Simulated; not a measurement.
A band-structure calculation of B4Sb3P, ordered on the zincblende lattice (Amm2) with 8 atoms a cell with the program, at the level PBE. Cell and atoms come from a relaxation with r2SCAN.

```yaml
crystal:
  lattice:
    - [3.590891334, 0.0, 0.0]
    - [0.0, 3.5893931185, 5.0849055854]
    - [0.0, -3.5893931185, 5.0849055854]
  atoms:
    - { symbol: P, position: [0.0, 0.0026176458, 0.0026176458] }
    - { symbol: Sb, position: [0.5, 0.0022895983, 0.4968214008] }
    - { symbol: Sb, position: [0.5, 0.4968214008, 0.0022895983] }
    - { symbol: Sb, position: [0.0, 0.49967278, 0.49967278] }
    - { symbol: B, position: [0.5, 0.8908217513, 0.8908217513] }
    - { symbol: B, position: [0.0, 0.8857281976, 0.3466988088] }
    - { symbol: B, position: [0.0, 0.3466988088, 0.8857281976] }
    - { symbol: B, position: [0.5, 0.3753498174, 0.3753498174] }
kpoints:
  mp_grid: { grid: [8, 4, 4] }
  band_path:
    path:
      - [[0.0, 0.0, 0.0], [0.0, 0.5, 0.5], [0.0, 0.6254291943161, 0.3745708056839]]
      - [[0.0, 0.3745708056839, -0.3745708056839], [0.0, 0.0, 0.0], [0.5, 0.0, 0.0], [0.5, 0.3745708056839, -0.3745708056839]]
      - [[0.5, 0.6254291943161, 0.3745708056839], [0.5, 0.5, 0.5], [0.0, 0.5, 0.5]]
      - [[0.0, 0.0, 0.0], [0.0, 0.5, 6.640684760625e-17], [0.5, 0.5, 6.640684760625e-17], [0.5, 0.0, 0.0], [0.5, 0.5, 0.5]]
    npoints: 10
hamiltonian:
  xc: pbe
scf:
  occupations: { method: fermi_dirac, width: 0.02 }
  n_extra_bands: 6
output:
  forces: true
  stress: true
  eigenvalues: true
```

Some lines of the output have been replaced by numbered gaps.
```
Functional definition: PBE
Crystal: 8 atoms, lattice volume = 131.080 Å³
[1]
Bands: 37, of which v1, the nominal top of the filled ones, is band 31 counted from 1 (30 counted from 0)
Symmetry: 4 space group operations
Space group: Amm2 (ITA 38)
k-points: 35 of 128 (time reversal used)
SCF 1 converged in 7 iterations: F = -20830.599864 eV  dr2 = 1.56e-8
NSCF: frozen V_eff on 114 k-points
SCF converged after 7 iterations
Free energy (F): -20830.599864 eV
[2]
--- Forces (eV/Å), atoms counted from 1 ---
  atom   1  P       0.00000      0.00000    -0.03629
  atom   2  Sb      0.00000    -0.06626    -0.00286
  atom   3  Sb      0.00000      0.06626    -0.00286
  atom   4  Sb      0.00000      0.00000      0.05549
  atom   5  B       0.00000      0.00000      0.07876
  atom   6  B       0.00000      0.05536    -0.04919
  atom   7  B       0.00000    -0.05536    -0.04919
  atom   8  B       0.00000      0.00000      0.00619
--- Stress (GPa, compression-positive) ---
        1.269637       0.000000       0.000000
        0.000000       1.402879       0.000000
        0.000000       0.000000       1.414953
  P = ⅓ Tr σ = 1.3625 GPa (13.625 kbar)
--- Band table (eV; the first three rows and the last of 35) ---
[3]
```

The rows of the band table are 0: (0, 0, 0) = Γ, 1: (0, 0, 1/4), 2: (0, 0, -1/2) = S, 34: (-1/2, -1/2, -1/2) = T.

Task: Give the withheld lines. They hold the Fermi energy and the band table, cutoff and plane waves at Γ.

Result:
```
[1]
Basis set: ecut = 420 eV, 2527 PW (Γ)
[2]
Fermi energy:    10.810814 eV
[3]
  k-point 0: bands = […, 8.4061, 8.7807, 9.2259, 10.3970, 10.4210, 10.5636, 11.1562, 11.5536, 12.2099, 12.6060, …]
  k-point 1: bands = […, 8.1001, 8.6701, 8.7332, 9.1468, 10.1003, 10.1858, 11.3751, 12.2983, 12.7298, 13.2186, …]
  k-point 2: bands = […, 6.8348, 7.7843, 8.8462, 9.2857, 9.7356, 9.7391, 11.6025, 12.6088, 12.7359, 13.4064, …]
  k-point 34: bands = […, 6.6218, 6.9400, 8.3466, 8.7919, 8.8203, 9.2222, 11.0600, 11.3112, 11.6108, 11.8178, …]
```
The trailing digits, and the zero of the energies, depend on the potentials and thresholds.

Command: `dft run input.yaml --threads 4 --pin off --max-ram 6451MiB --backend cpu --events-out ev --progress --plain --runs-dir out`. It took 31 s on 4 threads of AMD EPYC (Zen 3), with other jobs on the host; peak host memory 0.62 GiB.

Note: simulated data, non-magnetic, for a generated structure that need not be the stable one.

No spin-orbit coupling is included; it can move band edges with weight on the heavy atoms by tenths of an eV.
